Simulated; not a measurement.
# Structure search: one In₂S candidate

These are results of an electronic-structure code, DFT PBE, scalar-relativistic, plane waves, PAW, not measurements. Cutoff 420 eV, Gaussian smearing, Γ-centred meshes. Cell and atoms relax first on a coarse mesh, the cell is then made exact in the group found at 0.06 to 0.08 Å, and last on a converged mesh; the steps can't lower the symmetry of their start. No spin polarisation.

Recipe of this trial structure of In₂S: random cell by space group and Wyckoff sites (R3m, No. 160). Lengths were set from tabulated atomic sizes, so they are only a guess.

```yaml
crystal:
  lattice:
    - [2.13090, 1.23028, 4.88305]
    - [-2.13090, 1.23028, 4.88305]
    - [0.00000, -2.46055, 4.88305]
  atoms:
    - { symbol: In, position: [0.25809, 0.25809, 0.25809] }
    - { symbol: In, position: [0.54849, 0.54849, 0.54849] }
    - { symbol: S, position: [0.96488, 0.96488, 0.96488] }
```

Energies over the elements count from the elements' standard structures at the same level, with no fitted energy shifts.

**Question.** Where does the relaxation end?

**Answer.** The symmetry stays R3m (No. 160). The end has the anti-3R molybdenite type. The volume per atom grows by 9.2 %, from 25.6 to 28.0 Å³. The shortest distance goes from 2.53 Å (In–S) to 2.84 Å (In–S). The ratio c/a of the conventional cell changes by a factor of 1.41. Conventional cell: a = 3.913 Å, c = 18.977 Å. In on its first site has 3 S at 2.92 Å; In on its second site is surrounded by 3 S at 2.84 Å; around S lie 6 In at 2.84–2.92 Å.

```xyz
3
Lattice="1.9563 1.1295 6.3256 -1.9563 1.1295 6.3256 0.0000 -2.2589 6.3256" Properties=species:S:1:pos:R:3 pbc="T T T"
In    0.0000    0.0000    5.1835
In    0.0000    0.0000    8.7502
S     0.0000    0.0000    0.7059
```

**Question.** Give its energy and gap.

**Answer.** The formation energy is −0.27 eV/atom and the gap on the 12×12×12 mesh of the 3-atom cell is 0 eV (a metal).

The last run used Gaussian smearing of 0.10 eV. The reference form of S is held partly by dispersion forces, which this level lacks. A structure relaxed within its symmetry needn't be a true minimum. Another cell of the same search, in P-3m1, lies 28 meV/atom lower, so this cell isn't the stable form at this level.

Time and hardware: 3 of the runs behind this (PBE cell relaxation; inputs of 3 atoms) took 34 s to 3.4 min of wall time each, on one thread of Intel Xeon Platinum 8259CL (Skylake/Cascade Lake). Launch command: `dft run input.yaml --threads 1 --pin off --max-ram 2560MiB --backend cpu --events-out ev --progress --plain --runs-dir out`. The hosts were shared with other jobs. The program was a development build.
